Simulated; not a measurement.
## Charge transition levels of V started in the widest void in diamond Ge

Supercell of 65 atoms (a = 11.351 Å, b = 11.351 Å, c = 11.351 Å, α = 90.00°, β = 90.00°, γ = 90.00°), the single k point (¼, ¼, ¼) without its symmetry partners, the program with PAW and plane waves, without spin–orbit coupling. Each charge state was relaxed with PBEsol; where several starts ran, each row takes the lowest. The valence top and gap of the host come from its small cell on a dense mesh, with the band extrema sought between the mesh points, lined up by the mean potential. Energies hold the monopole and alignment terms (assumed dielectric constant 16.0) and put the Fermi level at the host's valence top.

PBEsol (host gap 0.00 eV):

| charge | energy less that of q = +4 (eV) | moment (μB) | nearest atoms to the placed atom or the middle of the vacant sites (Å) |
| --- | --- | --- | --- |
| +4 | 0.000 | 1.0 (absolute 3.3) | Ge 2.54, Ge 2.54, Ge 2.54, Ge 2.56 |
| +3 | -0.764 | 2.0 | Ge 2.54, Ge 2.55, Ge 2.57, Ge 2.57 |
| +2 | -1.330 | 3.0 | Ge 2.56, Ge 2.56, Ge 2.56, Ge 2.57 |
| +1* | -1.458 | 2.0 (absolute 3.5) | Ge 2.51, Ge 2.56, Ge 2.57, Ge 2.57 |
| 0* | -1.370 | 3.0 | Ge 2.52, Ge 2.57, Ge 2.57, Ge 2.57 |
| −1* | -0.970 | 4.0 | Ge 2.56, Ge 2.57, Ge 2.57, Ge 2.58 |

(1) Where do the PBEsol transition levels lie? A level (q/q′) is [E(q′) − E(q)]/(q − q′).

* the charge sits partly or wholly in a band of the host, so this cell can't place a level with this state, and a match or miss with it says little.

A level within a few tenths of an eV of an edge may be shallow, or near the edge only because that functional's gap is too small. A cell of this size at one k point can't place a shallow carrier.

Each state relaxed from few starts and may have missed a lower structure; the structure can change with the charge, also beyond the atoms listed.

PBEsol closes or nearly closes the host's gap, so its charge states and levels have no sound basis.

By PBEsol the host's top filled band at this k point lies 0.33 eV below the valence top and its lowest empty band 0.19 eV above the conduction edge. A charge in those bands shifts the levels by as much, and the point-charge term doesn't apply to it.

A level outside the gap means that one of its two charge states isn't stable for a Fermi level in the gap, in this cell.

## Answers

(1) Among the charges computed, from the valence top: (+4/+3) at -0.76 eV, below the gap; (+3/+2) at -0.57 eV, below the gap; (+2/+1) at -0.13 eV (with a starred state), below the gap; (+1/0) at 0.09 eV (with a starred state), above the gap; (0/−1) at 0.40 eV (with a starred state), above the gap.

The net moment rises from 2.0 to 3.0 μB between +3 and +2, as expected if the added electron enters a V 3d-derived orbital parallel to those already there, half-filling the t2 set that lies lowest at a tetrahedral interstitial site. The +4 state fits a lone d electron only in its net moment. Its absolute moment of 3.3 μB reveals sizeable opposed spin density, so the last electron removed probably comes largely from Ge-derived states polarised against V, rather than from the d shell. The nearly constant shortest V–Ge distances across these three states also suggest that covalent mixing and screening keep the charge on V far from its formal value.

Real germanium has a finite gap. Its absence here reflects the semilocal functional's underestimate, which is acute for the low-lying, s-derived antibonding conduction state. The lack of levels inside the gap is therefore no evidence that interstitial V is electrically inactive. Nor do these relative energies show whether V prefers the void to a lattice site.

Wall time of the runs, where recorded: PBEsol single point (2 runs), 1.6 to 1.9 s each on 7 to 8 threads, plus one NVIDIA GB300 GPU for one of the runs; PBEsol relaxation (6 runs, 65 atoms), 8.6 to 18 s each on one NVIDIA GB200 or GB300 GPU, with 8 threads. They ran on 7 to 8 threads of Arm Neoverse V2, plus one NVIDIA GB200 or GB300 GPU for 7 of the runs. Launch command of the longest: `dft run in.yaml --threads 8 --pin off --max-ram 118750MiB --runs-dir r --events-out ev --progress --plain --backend cuda --devices 0,`. This isn't a like-for-like benchmark. The machines were shared, so the times are rough. The program was a development build.
